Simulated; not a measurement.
Theory: DFT PBE, scalar-relativistic, plane waves, PAW. All cells share a 420 eV cutoff and Γ-centred k meshes spaced about 0.3 Å⁻¹ or finer (0.25 for metals, 2π included). No spin polarisation.

A search over trial structures of Be3ZnTe4 gave this relaxed cell.

```xyz
8
Lattice="-2.8985 2.8985 5.7775 2.8985 -2.8985 5.7775 2.8985 2.8985 -5.7775" Properties=species:S:1:pos:R:3 pbc="T T T"
Be    2.8985    0.0000    2.8888
Be    0.0000    2.8985    2.8888
Be    0.0000    0.0000    5.7775
Zn    0.0000    0.0000    0.0000
Te   -1.3675    1.3675    7.2853
Te    1.5310    1.5310   -1.5078
Te    1.3675   -1.3675    7.2853
Te    1.3675    1.3675    4.2697
```

Question: Is it a true minimum?

Answer: As far as tested, yes. The phonons at Γ show no imaginary mode. After random moves of the atoms it relaxes back. Other q points weren't tested. The optical modes at Γ run from 80 to 490 cm⁻¹ without the long-range field that lifts LO modes in polar insulators. Be on a site of symmetry -4 has 4 Te at 2.47 Å; Be on a site of symmetry -42m is surrounded by 4 Te at 2.45 Å; Zn is surrounded by 4 Te at 2.64 Å; Te has 3 Be at 2.45–2.47 Å and 1 Zn at 2.64 Å.

Spin–orbit coupling, which can matter for Te, is left out.

Wall times, where recorded: PBE cell relaxation (8 atoms), 1.9 min on one thread; PBE phonon run, 13 min on 3 threads. They ran on Intel Xeon 6975P-C (Granite Rapids). Each time covers all that its run computed. The hosts were shared, and the program was a development build.
